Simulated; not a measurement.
## CdO, before and after

A trial structure of CdO was built thus: 4-connected net, two elements alternating (Pm-3m, No. 221). Lengths were set from tabulated atomic sizes, so they are only a guess.

start.cif

```cif
data_structure
_symmetry_space_group_name_H-M 'P 1'
_symmetry_Int_Tables_number 1
_cell_length_a 3.9550
_cell_length_b 3.9550
_cell_length_c 3.9550
_cell_angle_alpha 90.000
_cell_angle_beta 90.000
_cell_angle_gamma 90.000
_cell_volume 61.86
loop_
_atom_site_label
_atom_site_type_symbol
_atom_site_fract_x
_atom_site_fract_y
_atom_site_fract_z
_atom_site_occupancy
Cd1 Cd 0.00000 0.50000 0.00000 1
Cd2 Cd 0.00000 0.00000 0.50000 1
Cd3 Cd 0.50000 0.00000 0.00000 1
O1 O 0.50000 0.00000 0.50000 1
O2 O 0.50000 0.50000 0.00000 1
O3 O 0.00000 0.50000 0.50000 1
```

Method: DFT PBE, scalar-relativistic, plane waves, PAW. Cutoff 420 eV, Gaussian smearing, Γ-centred meshes. Cell and atoms relax first on a coarse mesh and then on a finer one. In between, the cell is made exact in the group found at 0.06 Å. In metals the finer mesh still leaves noise of several meV/atom or more. The steps can't lower the symmetry of their start. No spin polarisation in the relaxation; trial moments died out in a coarse test.

end.cif

```cif
data_structure
_symmetry_space_group_name_H-M 'P 1'
_symmetry_Int_Tables_number 1
_cell_length_a 4.5292
_cell_length_b 4.5292
_cell_length_c 4.5292
_cell_angle_alpha 90.000
_cell_angle_beta 90.000
_cell_angle_gamma 90.000
_cell_volume 92.91
loop_
_atom_site_label
_atom_site_type_symbol
_atom_site_fract_x
_atom_site_fract_y
_atom_site_fract_z
_atom_site_occupancy
Cd1 Cd 0.00000 0.50000 0.00000 1
Cd2 Cd 0.00000 0.00000 0.50000 1
Cd3 Cd 0.50000 0.00000 0.00000 1
O1 O 0.50000 0.00000 0.50000 1
O2 O 0.50000 0.50000 0.00000 1
O3 O 0.00000 0.50000 0.50000 1
```

The symmetry stays Pm-3m (No. 221). The volume per atom grows by 50.2 %, from 10.3 to 15.5 Å³. The shortest distance goes from 1.98 Å (Cd–O) to 2.26 Å (Cd–O). The energy falls by about 1.1 eV/atom (the start's value is from the coarse mesh).

```json
{
 "Volume per atom": "15.49 Å³",
 "Density": "6.89 g/cm³",
 "Energy over the elements": "−0.40 eV/atom",
 "Gap on the 8×8×8 mesh of the 6-atom cell": "0 eV (a metal)"
}
```

The zero of energy is the elements' standard structures at the same level (O₂ as a molecule); no fitted shifts are applied.

The last run used Gaussian smearing of 0.10 eV. Symmetry constrained the relaxation, so the result can be a saddle point. In all, the 3 runs took 24 s on 1 thread of Intel(R) Xeon(R) 6975P-C (Granite Rapids), on a shared host. Another cell of CdO relaxed alike, in P6_3/mmc, lies 0.61 eV/atom lower, so this cell isn't the stable form at this level.
